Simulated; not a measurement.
## NbW: relaxation of cell and atoms with HSEsol

Crystal: NbW.

```
Nb W
1.0
     0.00000    2.67934    2.67934
     2.67934    0.00000    2.67934
     2.67934    2.67934    0.00000
Nb W
1 1
Direct
  0.00000 0.00000 0.00000
  0.50000 0.50000 0.50000
```

The cell was built by a generator and needn't be a form met in nature.

```json
{
 "Program": "unnamed code",
 "Task": "relaxation of cell and atoms",
 "Functional": "HSEsol",
 "Potentials or basis": "built-in PAW",
 "Cutoff": "420 eV (not typed: the program's choice for these potentials)",
 "k mesh": "5 × 5 × 5",
 "Occupations": "fermi-dirac, width 0.05 eV",
 "Spin": "no spin polarisation"
}
```

```json
{
 "Relaxed volume": "18.29 Å³/atom",
 "Relaxed cell": "a = 3.726 Å, b = 3.726 Å, c = 3.726 Å, α = 60.00°, β = 60.00°, γ = 60.00°",
 "Space group after relaxing (to 0.05 Å)": "Fm-3m (No. 225)",
 "Energy gained by relaxing": "27.4 meV/atom",
 "Ionic steps": "5",
 "Pressure after relaxing": "0.0 GPa",
 "Band gap on the k mesh": "none (metal or under the smearing width)"
}
```

The path:
```
step  energy change (eV)  largest force (eV/Å)  volume (Å³)
   1              0.0000                0.0000        38.47
   2             -0.0543                0.0000        36.83
   3             -0.0553                0.0000        36.57
   4             -0.0553                0.0000        36.58
   5             -0.0547                0.0000        36.58
```

Final structure:
```
CELL_PARAMETERS angstrom
0.00000 2.63484 2.63484
2.63484 0.00000 2.63484
2.63484 2.63484 0.00000
ATOMIC_POSITIONS crystal
Nb 0.00000 0.00000 0.00000
W 0.50000 0.50000 0.50000
```

Levels at points of the mesh, in eV from the Fermi level:
```
           k point  band 10  band 11  band 12  band 13  band 14  band 15  band 16  band 17  band 18
(0.00, 0.00, 0.00)    -4.53    -4.53    -3.84    -3.84    -3.84     6.26     6.26     6.26     7.88
```

Wall time 61 s on 2 threads of Arm Neoverse V1, on a shared host, peak memory 0.89 GiB.

Caveat: the k mesh is coarse (spacing up to 0.41 Å⁻¹), so the values aren't converged, least of all with exact exchange; the plane-wave basis is chosen anew once the cell has moved, so the energies of steps on either side of that aren't comparable; the PAW data sets come from PBE, with cores solved anew for the run's functional, which leaves a small shift of forces and pressure. Spin-orbit coupling is left out, which matters for the levels of W.
